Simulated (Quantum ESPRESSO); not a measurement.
# MgO (Periclase): modes at Γ and the response to a field

Aim: the zone-centre modes of MgO (Periclase).

Main program and level: Quantum ESPRESSO 7.5; DFT LDA, scalar-relativistic, plane waves, GBRV ultrasoft pseudopotentials.

The database entry behind the starting cell differs from later determinations by our own check (about 0.1 % long), so it need not match the best structure at ambient conditions.

### 1. The starting structure

Symmetry: Fm-3m, No. 225, cubic system. The conventional cell has a = 4.217 Å, b = 4.217 Å, c = 4.217 Å, α = 90.00°, β = 90.00°, γ = 90.00°. Mg has 6 O at 2.11 Å nearest. O has 6 Mg at 2.11 Å nearest. Farther neighbours and most contacts between anions are not listed.

### 2. A probe with smearing

A cheap run with smearing and empty bands tells whether the crystal has a gap, which decides between fixed occupations and smearing later on.

Contents of probe.in:

```
&control
   calculation = 'scf'
   prefix = 'x'
   outdir = './tmp'
   pseudo_dir = './pseudo'
   tprnfor = .true.
   tstress = .true.
   verbosity = 'high'
/
&system
   ibrav = 0
   nat = 2
   ntyp = 2
   ecutwfc = 55.0
   ecutrho = 440.0
   occupations = 'smearing'
   smearing = 'gaussian'
   degauss = 0.01
/
&electrons
   conv_thr = 1.0d-07
   mixing_beta = 0.7
   electron_maxstep = 100
/
ATOMIC_SPECIES
 Mg     24.3050  Mg.upf
 O      15.9990  O.upf
CELL_PARAMETERS angstrom
    -2.108500000    0.000000000    2.108500000
     0.000000000    2.108500000    2.108500000
    -2.108500000    2.108500000    0.000000000
ATOMIC_POSITIONS crystal
 Mg     0.000000000   0.000000000   0.000000000
 O      0.500000000   0.500000000   0.500000000
K_POINTS automatic
 8 8 8 0 0 0
```

The run is started by

```bash
> OMP_NUM_THREADS=1 mpirun -n 4 pw.x -nk 4 -in probe.in > probe.out
```

Output:

```text
[banners, grids, parts of the stress and lines that vanish by symmetry left out]
Program PWSCF v.7.5
     Message from routine setup:
     using ibrav=0 with symmetry is DISCOURAGED, use correct ibrav instead
[...]
kinetic-energy cutoff     =      55.0000  Ry
     charge density cutoff     =     440.0000  Ry
     scf convergence threshold =      1.0E-07
[...]
Exchange-correlation= SLA  PZ   NOGX NOGC
                           (   1   1   0   0   0   0   0)
[...]
48 Sym. Ops., with inversion, found
[...]
(     0          1          0      )
                  (     0          0          1      )
[...]
(  0.0000000  1.0000000  0.0000000 )
                  ( -0.0000000 -0.0000000  1.0000000 )
[...]
(     1          0         -1      )
                  (     0          0         -1      )
[...]
( -0.0000000 -1.0000000 -0.0000000 )
[...]
(     0          1         -1      )
                  (     0          1          0      )
[...]
( -1.0000000  0.0000000  0.0000000 )
                  (  0.0000000  1.0000000 -0.0000000 )
[...]
number of k points=    29  Gaussian smearing, width (Ry)=  0.0100
[...]
End of self-consistent calculation
[...]
the Fermi energy is     9.9932 ev
!    total energy              =    -157.62395520 Ry
[...]
convergence has been achieved in   7 iterations
[...]
atom    1 type  1   force =     0.00000000    0.00000000    0.00000000
     atom    2 type  2   force =    -0.00000000   -0.00000000   -0.00000000
[...]
Total force =     0.000000     Total SCF correction =     0.000000
[...]
total   stress  (Ry/bohr**3)                   (kbar)     P=      -62.41
[...]
XML data file, charge density, pseudopotentials, collected wavefunctions

   JOB DONE.
```

It took 2.3 s on 4 MPI ranks of Arm Neoverse V2, shared host; 8.8 s of CPU time.

This step gave:

- volume per atom: 9.374 Å³
- pressure: -6.241 GPa
- gap on the k-mesh: 4.647 eV

A gap of 4.6 eV opens on this mesh, so the crystal is taken as an insulator; the start stands at -6.2 GPa.

### 3. Relaxation

The relaxation runs at a cutoff a fifth above that of the response, since stress converges more slowly with the basis than frequencies do. Forces and stress are brought to rest with tight thresholds.

Contents of relax.in:

```
&control
   calculation = 'vc-relax'
   prefix = 'x'
   outdir = './tmp'
   pseudo_dir = './pseudo'
   tprnfor = .true.
   tstress = .true.
   forc_conv_thr = 2.0d-05
   etot_conv_thr = 1.0d-07
   nstep = 40
/
&system
   ibrav = 0
   nat = 2
   ntyp = 2
   ecutwfc = 66
   ecutrho = 528.0
   occupations = 'fixed'
   nbnd = 10
/
&electrons
   conv_thr = 1.0d-11
   mixing_beta = 0.7
   electron_maxstep = 100
/
&ions
/
&cell
   press_conv_thr = 0.2
/
ATOMIC_SPECIES
 Mg     24.3050  Mg.upf
 O      15.9990  O.upf
CELL_PARAMETERS angstrom
    -2.108500000    0.000000000    2.108500000
     0.000000000    2.108500000    2.108500000
    -2.108500000    2.108500000    0.000000000
ATOMIC_POSITIONS crystal
 Mg     0.000000000   0.000000000   0.000000000
 O      0.500000000   0.500000000   0.500000000
K_POINTS automatic
 10 10 10 0 0 0
```

The run is started by

```bash
> OMP_NUM_THREADS=1 mpirun -n 4 pw.x -nk 4 -in relax.in > relax.out
```

Output:

```text
[banners, grids, parts of the stress and lines that vanish by symmetry left out]
[banner, memory and clock lines left out]
Program PWSCF v.7.5

[...]
kinetic-energy cutoff     =      66.0000  Ry
     charge density cutoff     =     528.0000  Ry
     scf convergence threshold =      1.0E-11
[...]
energy convergence thresh.=      1.0E-07
     force convergence thresh. =      2.0E-05
     press convergence thresh. =      2.0E-01
     Exchange-correlation= SLA  PZ   NOGX NOGC
                           (   1   1   0   0   0   0   0)
[...]
48 Sym. Ops., with inversion, found
[...]
number of k points=    47
[...]
End of self-consistent calculation
[...]
highest occupied, lowest unoccupied level (ev):     7.4150   12.0618
!    total energy              =    -157.62417572 Ry
[...]
convergence has been achieved in   9 iterations
[...]
atom    1 type  1   force =     0.00000000    0.00000000   -0.00000000
     atom    2 type  2   force =     0.00000000    0.00000000    0.00000000
     Total force =     0.000000     Total SCF correction =     0.000000
[...]
total   stress  (Ry/bohr**3)                   (kbar)     P=      -61.59
[...]
number of bfgs steps    =   0
[...]
CELL_PARAMETERS (angstrom)
[...]
ATOMIC_POSITIONS (crystal)
Mg              -0.0000000000        0.0000000000        0.0000000000
O                0.5000000000        0.5000000000        0.5000000000
[...]
New effective cutoffs (rho, wfc):  538.38   67.40
[...]
End of self-consistent calculation
[...]
highest occupied, lowest unoccupied level (ev):     7.8027   12.7613
!    total energy              =    -157.62517119 Ry
[...]
convergence has been achieved in   7 iterations
[...]
atom    1 type  1   force =    -0.00000000    0.00000000   -0.00000000
     atom    2 type  2   force =    -0.00000000   -0.00000000   -0.00000000
     Total force =     0.000000     Total SCF correction =     0.000000
[...]
total   stress  (Ry/bohr**3)                   (kbar)     P=      -12.16
[...]
number of bfgs steps    =   1
[...]
CELL_PARAMETERS (angstrom)
[...]
ATOMIC_POSITIONS (crystal)
Mg              -0.0000000000        0.0000000000        0.0000000000
O                0.5000000000        0.5000000000        0.5000000000
[...]
New effective cutoffs (rho, wfc):  541.12   67.74
[...]
End of self-consistent calculation
[...]
highest occupied, lowest unoccupied level (ev):     7.8981   12.9339
!    total energy              =    -157.62520646 Ry
[...]
convergence has been achieved in   7 iterations
[...]
atom    1 type  1   force =    -0.00000000    0.00000000   -0.00000000
     atom    2 type  2   force =     0.00000000    0.00000000    0.00000000
     Total force =     0.000000     Total SCF correction =     0.000000
[...]
total   stress  (Ry/bohr**3)                   (kbar)     P=        0.77
[...]
number of bfgs steps    =   2
[...]
CELL_PARAMETERS (angstrom)
[...]
ATOMIC_POSITIONS (crystal)
[...]
New effective cutoffs (rho, wfc):  540.96   67.72
[...]
End of self-consistent calculation
[...]
highest occupied, lowest unoccupied level (ev):     7.8925   12.9236
!    total energy              =    -157.62520660 Ry
[...]
convergence has been achieved in   5 iterations
[...]
atom    1 type  1   force =    -0.00000000   -0.00000000    0.00000000
     atom    2 type  2   force =     0.00000000    0.00000000   -0.00000000
     Total force =     0.000000     Total SCF correction =     0.000000
[...]
total   stress  (Ry/bohr**3)                   (kbar)     P=       -0.01
[...]
number of bfgs steps    =   3
[...]
small trust_radius: resetting bfgs history
[...]
CELL_PARAMETERS (angstrom)
[...]
ATOMIC_POSITIONS (crystal)
[...]
New effective cutoffs (rho, wfc):  540.96   67.72
[...]
End of self-consistent calculation
[...]
highest occupied, lowest unoccupied level (ev):     7.8925   12.9237
!    total energy              =    -157.62520660 Ry
[...]
convergence has been achieved in   2 iterations
[...]
atom    1 type  1   force =    -0.00000000    0.00000000    0.00000000
     atom    2 type  2   force =    -0.00000000   -0.00000000   -0.00000000
     Total force =     0.000000     Total SCF correction =     0.000000
[...]
total   stress  (Ry/bohr**3)                   (kbar)     P=       -0.00
[...]
bfgs converged in   5 scf cycles and   4 bfgs steps
[...]
End of BFGS Geometry Optimization
     Final enthalpy           =    -157.6252066027 Ry
     File ./tmp/x.bfgs deleted, as requested
[...]
CELL_PARAMETERS (angstrom)
[...]
ATOMIC_POSITIONS (crystal)
Mg              -0.0000000000       -0.0000000000        0.0000000000
O                0.5000000000        0.5000000000        0.5000000000
[...]
Final scf calculation at the relaxed structure.
[...]
kinetic-energy cutoff     =      66.0000  Ry
     charge density cutoff     =     528.0000  Ry
     scf convergence threshold =      1.0E-13
[...]
press convergence thresh. =      2.0E-01
     Exchange-correlation= SLA  PZ   NOGX NOGC
                           (   1   1   0   0   0   0   0)
[...]
48 Sym. Ops., with inversion, found
[...]
number of k points=    47
[...]
End of self-consistent calculation
[...]
highest occupied, lowest unoccupied level (ev):     7.8925   12.9237
!    total energy              =    -157.62518301 Ry
[...]
convergence has been achieved in  11 iterations
[...]
atom    1 type  1   force =     0.00000000    0.00000000    0.00000000
     atom    2 type  2   force =    -0.00000000   -0.00000000    0.00000000
     Total force =     0.000000     Total SCF correction =     0.000000
[...]
total   stress  (Ry/bohr**3)                   (kbar)     P=        0.13
[...]
XML data file, charge density, pseudopotentials, collected wavefunctions
```

Elapsed: 13 s, on 4 MPI ranks; 53 s of CPU time.

Relaxation path:

| step | energy less that of the first step (eV) | largest force (eV/Å) | pressure (GPa) | volume (Å³) |
| --- | --- | --- | --- | --- |
| 1 | 0.0000 | 0.0000 | -6.16 | 18.75 |
| 2 | -0.0135 | 0.0000 | -1.22 | 18.17 |
| 3 | -0.0140 | 0.0000 | 0.08 | 18.03 |
| 4 | -0.0140 | 0.0000 | 0.00 | 18.04 |
| 5 | -0.0140 | 0.0000 | 0.00 | 18.04 |
| 6 | -0.0137 | 0.0000 | 0.01 | 18.04 |

| conventional cell, symmetrised | before | after | change |
| --- | --- | --- | --- |
| a (Å) | 4.217 | 4.163 | -1.3 % |
| b (Å) | 4.217 | 4.163 | -1.3 % |
| c (Å) | 4.217 | 4.163 | -1.3 % |
| volume (Å³/atom) | 9.37 | 9.02 | -3.8 % |

Final coordinates:

```
CELL_PARAMETERS angstrom
-2.08145 0.00000 2.08145
0.00000 2.08145 2.08145
-2.08145 2.08145 0.00000
ATOMIC_POSITIONS crystal
Mg 0.00000 0.00000 0.00000
O 0.50000 0.50000 0.50000
```

The last row of the table of steps is pw.x's closing run on a basis chosen anew for the final cell, so its energy can jump.

Read from the output:

| Item | Value |
| --- | --- |
| volume per atom | 9.018 Å³ |
| pressure | 0.01300 GPa |
| gap on the k-mesh | 5.031 eV |

The volume changes by -3.8 % from the cell with which this run began.

### 4. Self-consistent run for the response

Perturbation theory inherits every error of the wavefunctions, so the threshold is set near the limit of the arithmetic. With a gap, occupations are fixed, which also allows the response to an electric field.

Contents of scf.in:

```
&control
   calculation = 'scf'
   prefix = 'x'
   outdir = './tmp'
   pseudo_dir = './pseudo'
   tprnfor = .true.
   tstress = .true.
/
&system
   ibrav = 0
   nat = 2
   ntyp = 2
   ecutwfc = 55.0
   ecutrho = 440.0
   occupations = 'fixed'
   nbnd = 10
/
&electrons
   conv_thr = 1.0d-12
   mixing_beta = 0.7
   electron_maxstep = 100
/
ATOMIC_SPECIES
 Mg     24.3050  Mg.upf
 O      15.9990  O.upf
CELL_PARAMETERS angstrom
    -2.081451253    0.000000000    2.081451253
     0.000000000    2.081451253    2.081451253
    -2.081451253    2.081451253    0.000000000
ATOMIC_POSITIONS crystal
 Mg     0.000000000   0.000000000   0.000000000
 O      0.500000000   0.500000000   0.500000000
K_POINTS automatic
 12 12 12 0 0 0
```

The run is started by

```bash
> OMP_NUM_THREADS=1 mpirun -n 4 pw.x -nk 4 -in scf.in > scf.out
```

Output:

```text
[banners, grids, parts of the stress and lines that vanish by symmetry left out]
[banner, memory and clock lines left out]
Program PWSCF v.7.5

[...]
kinetic-energy cutoff     =      55.0000  Ry
     charge density cutoff     =     440.0000  Ry
     scf convergence threshold =      1.0E-12
[...]
Exchange-correlation= SLA  PZ   NOGX NOGC
                           (   1   1   0   0   0   0   0)
[...]
48 Sym. Ops., with inversion, found
[...]
number of k points=    72
[...]
End of self-consistent calculation
[...]
highest occupied, lowest unoccupied level (ev):     7.8925   12.9236
!    total energy              =    -157.62496205 Ry
[...]
convergence has been achieved in  10 iterations
[...]
atom    1 type  1   force =     0.00000000    0.00000000   -0.00000000
     atom    2 type  2   force =    -0.00000000   -0.00000000    0.00000000
     Total force =     0.000000     Total SCF correction =     0.000000
[...]
total   stress  (Ry/bohr**3)                   (kbar)     P=       -1.10
[...]
XML data file, charge density, pseudopotentials, collected wavefunctions
```

Run time: 3.8 s. Hardware: 4 MPI ranks; 15 s of CPU time.

Read from the output:

* pressure: -0.1100 GPa

The cell stands at -0.11 GPa, close enough for phonons.

(Continued in part 2 of 4.)

[Host names and launcher messages were left out of these logs when they were recorded.]

[Logs are printed without paths, hosts, clocks, repeated set-up lines and the standing remarks that a program may print on its own settings, such as how far it seeks lower states.]

[Hosts, paths, dates, database ids (printed as entryN), source tags and the programs' standing remarks are cut or masked in the printed files.]
